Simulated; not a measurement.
**Vibrational response of AlGaO$_{3}$**

Theory: DFT PBE, scalar-relativistic, plane waves, PAW. Plane waves to 420 eV; Γ-centred k mesh 6×6×6; fixed occupations. No spin polarisation. Phonons by linear response, acoustic sum rule imposed.

Relaxed structure:
```yaml
crystal:
  lattice:
    - [2.46675, 1.42418, 4.44539]
    - [-2.46675, 1.42418, 4.44539]
    - [0.00000, -2.84835, 4.44539]
  atoms:
    - { symbol: Al, position: [0.35052, 0.35052, 0.35052] }
    - { symbol: Al, position: [0.85052, 0.85052, 0.85052] }
    - { symbol: Ga, position: [0.14115, 0.14115, 0.14115] }
    - { symbol: Ga, position: [0.64115, 0.64115, 0.64115] }
    - { symbol: O, position: [0.23345, 0.56649, 0.95838] }
    - { symbol: O, position: [0.56649, 0.95838, 0.23345] }
    - { symbol: O, position: [0.95838, 0.23345, 0.56649] }
    - { symbol: O, position: [0.73345, 0.45838, 0.06649] }
    - { symbol: O, position: [0.45838, 0.06649, 0.73345] }
    - { symbol: O, position: [0.06649, 0.73345, 0.45838] }
```

The structure comes from a generated guess, relaxed at this level; another structure or a mixture of phases may lie lower.

(1) Give the high-frequency dielectric tensor ε∞.

(2) Give the Born effective charges.

(3) How large is the static dielectric tensor with the ions free to move, and what share of it is ionic?

## Answers

(1)
```
3.91 0.00 0.00
0.00 3.91 0.00
0.00 0.00 3.79
```

(2)
```json
{"atom": "Al (atom 1)", "Z*xx": "3.08", "Z*yy": "3.08", "Z*zz": "2.98", "mean": "3.05"}
{"atom": "Ga (atom 3)", "Z*xx": "3.25", "Z*yy": "3.25", "Z*zz": "3.25", "mean": "3.25"}
{"atom": "O (atom 5)", "Z*xx": "-2.07", "Z*yy": "-2.15", "Z*zz": "-2.08", "mean": "-2.10"}
```

(3)
```
12.0  0.0  0.0
 0.0 12.0  0.0
 0.0  0.0 16.9
```
The ions give 72 % of its trace.

The PBE phonon run behind this took 11 min of wall time on one thread of Intel Xeon Platinum 8259CL (Skylake/Cascade Lake), with a peak memory of 1.9 GiB. The command was `dft run input.yaml --threads 1 --pin off --max-ram 2560MiB --backend cpu --events-out ev --progress --plain --runs-dir out`. The host was shared, so the time is rough. The program was a development build.
